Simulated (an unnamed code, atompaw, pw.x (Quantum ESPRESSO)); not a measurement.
# pw.x on bcc Ru: one setting changed

Potential: PAW, atompaw 4.2.0.5, LDA (PW92); core [Ar] 3d10, reference 4s2 4p6 4d7 5s1 5p0; waves: 4s (bound): rc 1.15 bohr; 5s (bound): rc 1.55 bohr; 4p (bound): rc 1.55 bohr; 5p (bound, empty): rc 1.55 bohr; 4d (bound): rc 2.45 bohr; 4d channel at 0.05 Ry: rc 2.45 bohr; local part: bessel scheme, radius 1.75 bohr; core correction: smooth core density matched at 2.35 bohr; augmentation: besselshape compensation charge, radius 2.15 bohr; PAW radius 2.45 bohr; waves and projectors: custom polynom vanderbiltortho.

The reference run (k-mesh 15³, cutoffs 110/900 Ry, Fermi–Dirac 0.01 Ry, mixing_beta 0.4, conv_thr 1e-9, no spin) gives 3.89 GPa at 13.522 Å³/atom, where all-electron LAPW gives 0.29 GPa. This run, with its own iteration cap, changes k-mesh points per axis to 1, a wrong or extreme entry chosen on purpose.

```
&control
  calculation='scf', prefix='x', pseudo_dir='./', outdir='./tmp', tstress=.true., disk_io='none'
/
&system
  ibrav=0, nat=1, ntyp=1, ecutwfc=110, ecutrho=900, nbnd=16,
  occupations='smearing', smearing='fd', degauss=0.01
/
&electrons
  conv_thr=1e-09, mixing_beta=0.4, electron_maxstep=70
/
ATOMIC_SPECIES
Ru 1.0 Ru.UPF
CELL_PARAMETERS angstrom
  -1.50081437 1.50081437 1.50081437
  1.50081437 -1.50081437 1.50081437
  1.50081437 1.50081437 -1.50081437
ATOMIC_POSITIONS crystal
Ru 0.0000 0.0000 0.0000
K_POINTS automatic
1 1 1 0 0 0
```

```bash
pw.x < Ru.scf.in > Ru.scf.out
```

Q: How does the run end?

A: It converges in 9 iterations; the free energy moves by -4.73 eV/atom and the pressure by +58.47 GPa. The result is not a property of the crystal.

```
Message from routine setup:
     using ibrav=0 with symmetry is DISCOURAGED, use correct ibrav instead
     lattice parameter (alat)  =       4.9123  a.u.
     unit-cell volume          =      91.2510 (a.u.)^3
     number of electrons       =        16.00
     number of Kohn-Sham states=           16
     kinetic-energy cutoff     =     110.0000  Ry
     charge density cutoff     =     900.0000  Ry
     scf convergence threshold =      1.0E-09
     Exchange-correlation= SLA PW NOGX NOGC
     number of k points=     1  Fermi-Dirac smearing, width (Ry)=  0.0100
     iteration #  1     ecut=   110.00 Ry     beta= 0.40
     total energy              =    -423.01321039 Ry
     estimated scf accuracy    <       0.21697802 Ry
     iteration #  2     ecut=   110.00 Ry     beta= 0.40
     total energy              =    -423.01663853 Ry
     estimated scf accuracy    <       0.05797163 Ry
     iteration #  3     ecut=   110.00 Ry     beta= 0.40
     total energy              =    -423.01959019 Ry
     estimated scf accuracy    <       0.00664832 Ry
     [... 3 iterations left out ...]
     iteration #  7     ecut=   110.00 Ry     beta= 0.40
     total energy              =    -423.01990162 Ry
     estimated scf accuracy    <       0.00000018 Ry
     iteration #  8     ecut=   110.00 Ry     beta= 0.40
     total energy              =    -423.01990163 Ry
     estimated scf accuracy    <          1.2E-09 Ry
     iteration #  9     ecut=   110.00 Ry     beta= 0.40
     the Fermi energy is    21.7580 ev
!    total energy              =    -423.01990163 Ry
     estimated scf accuracy    <          5.7E-10 Ry
     smearing contrib. (-TS)   =      -0.00026642 Ry
     convergence has been achieved in   9 iterations
          total   stress  (Ry/bohr**3)                   (kbar)     P=      623.56
     Message from routine punch:
     Nothing written, as per user request (disk_io='none')
```

The run took about 5.2 s on one core of a shared server CPU.

Quantum ESPRESSO was version 7.5.
